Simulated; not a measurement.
**Cd4Te3Se: computed properties**

All numbers below come from an electronic-structure code, DFT PBE, scalar-relativistic, plane waves, PAW.

Plane waves to 420 eV, a k mesh through Γ of 12×12×4 on the computed 8-atom cell and Gaussian smearing (0.02 eV); no spin polarisation.

The structure is relaxed at this level of theory with its symmetry kept, and needn't be the ground state of this composition.

```cif
data_structure
_symmetry_space_group_name_H-M 'P3m1'
_symmetry_Int_Tables_number 156
_cell_length_a 4.6046
_cell_length_b 4.6046
_cell_length_c 15.0715
_cell_angle_alpha 90.000
_cell_angle_beta 90.000
_cell_angle_gamma 120.000
_cell_volume 276.73
loop_
_atom_site_label
_atom_site_type_symbol
_atom_site_symmetry_multiplicity
_atom_site_Wyckoff_symbol
_atom_site_fract_x
_atom_site_fract_y
_atom_site_fract_z
_atom_site_occupancy
Cd1 Cd 1 c 0.66667 0.33333 0.23933 1
Cd2 Cd 1 c 0.66667 0.33333 0.75405 1
Cd3 Cd 1 b 0.33333 0.66667 0.49691 1
Cd4 Cd 1 b 0.33333 0.66667 0.01108 1
Te1 Te 1 c 0.66667 0.33333 0.42998 1
Te2 Te 1 c 0.66667 0.33333 0.94400 1
Te3 Te 1 b 0.33333 0.66667 0.68695 1
Se1 Se 1 b 0.33333 0.66667 0.18942 1
```

| Quantity | Value |
| --- | --- |
| Space group | P3m1 (No. 156) |
| Volume per atom | 34.59 Å³ |
| Formation energy from the elements' standard states (uncorrected) | -0.491 eV/atom |
| Kohn–Sham band gap | 0.32 eV |
| Orbital (Löwdin) character of the top 1 eV of the valence band | Te 5p 81 %, Se 4p 11 %, unprojected 4 % |
| Orbital (Löwdin) character of the lowest 1 eV of the conduction band | Cd 5s 52 %, Te 5p 19 %, Se 4p 12 %, unprojected 5 % |
| Bader charge by site (e) | Cd (1 in the cell) 0.70, Cd (1 in the cell) 0.53, Cd (1 in the cell) 0.53, Cd (1 in the cell) 0.57, Te (1 in the cell) -0.52, Te (1 in the cell) -0.53, Te (1 in the cell) -0.52, Se (1 in the cell) -0.73 |

Spin-orbit coupling is left out, which matters for the bands of heavy elements.

The cell was found from a structure generator's guess, not taken from experiment. Kohn–Sham gaps at this level usually fall short of measured ones. Löwdin shares on free-atom orbitals overweight diffuse shells in the empty bands.

Wall-clock times with 8 atoms in the input, where recorded: PBE cell relaxation, 1.9 min; PBE single point, 5.2 min. They ran on 4 threads of Arm Neoverse V2. Launch command: `dft run input.yaml --threads 4 --pin off --max-ram 8192MiB --backend cpu --events-out ev --progress --plain --runs-dir out`. The times give a sense of scale, and aren't a controlled comparison. The hosts were shared with other jobs. The program was a development build.
